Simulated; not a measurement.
Computed with DFT PBE, scalar-relativistic, plane waves, PAW. All cells share a 420 eV cutoff and Γ-centred k meshes spaced about 0.3 Å⁻¹ or finer (0.25 for metals, 2π included). No spin polarisation.

Relaxed forms of Mg3Se4:

Cell 1.

```
Mg Se
1.0
     7.51353   -1.61286    0.00000
     7.51353    1.61286    0.00000
    -3.17244    0.00000    6.48055
Mg Se
3 4
Direct
  0.00000 0.00000 0.00000
  0.74501 0.74501 0.71992
  0.25499 0.25499 0.28008
  0.63631 0.63631 0.96114
  0.36369 0.36369 0.03886
  0.88428 0.88428 0.57372
  0.11572 0.11572 0.42628
```

Cell 2.

```
Mg Se
1.0
     4.03615    0.00000    0.00000
    -2.01808    3.49541    0.00000
     0.00000    0.00000   11.26096
Mg Se
3 4
Direct
  0.00000 0.00000 0.00000
  0.66667 0.33333 0.71830
  0.33333 0.66667 0.28170
  0.33333 0.66667 0.86196
  0.66667 0.33333 0.13804
  0.00000 0.00000 0.39353
  0.00000 0.00000 0.60647
```

Q: Order them by Kohn–Sham gap, widest first, and say which is lowest in energy.

A: Gaps on the mesh: 0.72 eV for cell 2, none for cell 1. Lowest in energy is cell 2; cell 1 lies 140 meV/atom higher. The lowest form also has the widest gap. Counting Se atoms around Mg (those within 1.25 times the shortest such distance or 1.15 times the sum of covalent radii, 1.27 where that leaves under three): cell 1 (C2/m, 22.4 Å³/atom) has Mg 6; cell 2 (P-3m1, 22.7 Å³/atom) has Mg 6 and Se–Se pairs (shortest 2.40 Å).

Gaps are read on each cell's k mesh and can be smaller between its points; Kohn–Sham gaps at this level usually fall short of measured ones, and a small gap can close altogether. With atoms moved at random, cell 2 came back. Cell 1 had no clear such test and can be a saddle point. Some types were kept out of the candidates beforehand, so the set may lack a known form.

The electron count explains both the energy order and the gaps. Three Mg²⁺ ions supply six electrons, two too few to turn four Se atoms into closed-shell Se²⁻. Cell 2 makes up the shortfall with one Se–Se bond per formula unit, at 2.40 Å a normal single bond, and can be written (Mg²⁺)₃(Se²⁻)₂(Se₂)²⁻. Cell 1 has no such pair, so the missing electrons leave holes in the Se 4p band and the cell is metallic.

Since Mg has six Se neighbours in both cells and the volumes are close, the 140 meV/atom preference for cell 2 probably comes mainly from forming the Se–Se bond. That bond lifts its empty σ* level above the filled Se 4p states, and this level probably forms much of the conduction-band edge, which would make the gap one set by the dimer rather than by the Mg–Se framework. The ordering doesn't show whether cell 2 is stable against decomposition into MgSe and elemental selenium.

Wall-clock times, where recorded: PBE cell relaxation (2 runs, 7 atoms), 2.2 to 10 min each on one thread; PBE phonon run, 29 min on 3 threads. They ran on Arm Neoverse V2. Launch command of the longest: `dft run input.yaml --threads 3 --pin off --max-ram 7680MiB --backend cpu --events-out ev --progress --plain --runs-dir out`. Each time covers all that its run computed. The hosts were shared with other jobs. The program was a development build.
